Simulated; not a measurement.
Trial structure of Nb2HC, not yet relaxed:

```
CELL_PARAMETERS angstrom
3.55412 0.00000 0.00000
-1.77706 3.07796 0.00000
0.00000 0.00000 5.82662
ATOMIC_POSITIONS crystal
Nb 0.00000 0.00000 0.36625
Nb 0.33333 0.66667 0.89943
H 0.33333 0.66667 0.51653
C 0.00000 0.00000 0.00000
```

These are results of an electronic-structure code, DFT PBE, scalar-relativistic, plane waves, PAW, not measurements. Plane waves to 420 eV, a k mesh through Γ of 6×6×4 on the computed 4-atom cell and Gaussian smearing (0.10 eV); no spin polarisation.

Energies over the elements count from the elements' standard structures at the same level (H₂ as a molecule), with no fitted energy shifts.

Question: What does a single point on this coarse mesh give?

Answer: The pressure is -22.1 GPa (the mean over three directions, positive in compression), the largest force is 0.75 eV/Å, and the energy is +0.35 eV/atom against the elements. The shortest distance is 2.13 Å.

Question: How much does it gain on relaxing, and where does it end?

Answer: Relaxing gains about 0.29 eV/atom (the start's value is from the coarse mesh, so the gain is rough) in 15 ionic steps and ends at +0.06 eV/atom on the finer mesh. The symmetry stays P3m1 (No. 156). The volume per atom shrinks by 20.5 %, from 15.9 to 12.7 Å³. The shortest distance goes from 2.13 Å (Nb–C) to 1.99 Å (Nb–C). Conventional cell: a = 3.221 Å, c = 5.641 Å. Nb on its first site has 1 C at 1.99 Å and 3 H at 2.00 Å; H is surrounded by 4 Nb at 2.00–2.03 Å; around C lie 4 Nb at 1.99–2.06 Å; 1 more site not described.

The last run used an 18×18×8 mesh (in the run's order of axes) for its 4-atom cell and Gaussian smearing of 0.10 eV. The reference form of C is held partly by dispersion forces, which this level lacks. With hydrogen, zero-point motion can shift formation energies by some tens of meV/atom. The relaxation can't lower the symmetry of the start. Symmetry constrained the relaxation, so the result can be a saddle point.

Wall-clock times with 4 atoms in the input, where recorded: PBE single point (2 runs), 5.6 to 18 s each; PBE cell relaxation (2 runs), 51 s to 7 min each. They ran on one thread of Intel Xeon at 2.5 GHz (Skylake/Cascade Lake). Launch command: `dft run input.yaml --threads 1 --pin off --max-ram 2560MiB --backend cpu --events-out ev --progress --plain --runs-dir out`. This isn't a like-for-like benchmark. The hosts were shared, so the times are rough. The program was a development build.
